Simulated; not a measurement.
All numbers below come from DFT PBE, scalar-relativistic, plane waves, PAW. All cells share a 420 eV cutoff and Γ-centred k meshes spaced at most about 0.3 Å⁻¹ (2π included). No spin polarisation.

These are static total energies at zero pressure.

Compare these two cells of Al3BP4, each relaxed at this level.

1.

```cif
data_structure
_symmetry_space_group_name_H-M 'Pmm2'
_symmetry_Int_Tables_number 25
_cell_length_a 3.6878
_cell_length_b 7.4722
_cell_length_c 5.3319
_cell_angle_alpha 90.000
_cell_angle_beta 90.000
_cell_angle_gamma 90.000
_cell_volume 146.93
loop_
_atom_site_label
_atom_site_type_symbol
_atom_site_symmetry_multiplicity
_atom_site_Wyckoff_symbol
_atom_site_fract_x
_atom_site_fract_y
_atom_site_fract_z
_atom_site_occupancy
Al1 Al 2 g 0.00000 0.73059 0.00183 1
Al2 Al 1 c 0.50000 0.00000 0.49797 1
B1 B 1 d 0.50000 0.50000 0.51031 1
P1 P 2 h 0.50000 0.72023 0.72734 1
P2 P 1 b 0.00000 0.50000 0.30637 1
P3 P 1 a 0.00000 0.00000 0.22700 1
```

2.

```cif
data_structure
_symmetry_space_group_name_H-M 'I-42m'
_symmetry_Int_Tables_number 121
_cell_length_a 5.2832
_cell_length_b 5.2832
_cell_length_c 10.4745
_cell_angle_alpha 90.000
_cell_angle_beta 90.000
_cell_angle_gamma 90.000
_cell_volume 292.37
loop_
_atom_site_label
_atom_site_type_symbol
_atom_site_symmetry_multiplicity
_atom_site_Wyckoff_symbol
_atom_site_fract_x
_atom_site_fract_y
_atom_site_fract_z
_atom_site_occupancy
Al1 Al 4 d 0.50000 0.00000 0.25000 1
Al2 Al 2 b 0.50000 0.50000 0.00000 1
B1 B 2 a 0.00000 0.00000 0.00000 1
P1 P 8 i 0.71873 0.71873 0.38605 1
```

**Question.** Which form is favoured at zero pressure, and by what margin per atom?

**Answer.** Cell 2 is lower, by 33 meV/atom. Cell 1 has Al and B ordered on zinc blende sites, space group Pmm2 (No. 25), 18.4 Å³/atom and a gap of 1.00 eV on its mesh; cell 2 has Al and B ordered on zinc blende sites, space group I-42m (No. 121), 18.3 Å³/atom and a gap of 1.14 eV. In cell 1, Al on a site of symmetry m is surrounded by 4 P at 2.34–2.37 Å; B has 2 P at 2.01 Å and 2 P at 2.14 Å; around P on a site of symmetry m lie 1 B at 2.01 Å and 3 Al at 2.36–2.42 Å; 3 more sites not described. In cell 2, around Al on a site of symmetry -4 lie 4 P at 2.36 Å; B is surrounded by 4 P at 2.02 Å; around P lie 1 B at 2.02 Å and 3 Al at 2.36–2.42 Å; 1 more site not described. Both come from invented guesses. Shaken at random and relaxed again, cell 2 came back. The lowest form computed isn't among them: it has Al and B ordered on wurtzite sites, space group Pmn2_1 (No. 31), 18.3 Å³/atom and lies 8 meV/atom below the best shown.

Kohn–Sham gaps at this level usually fall short of measured ones. Cells without such a test can be saddle points. Some types were kept out of the candidates beforehand, so the set may lack a known form.
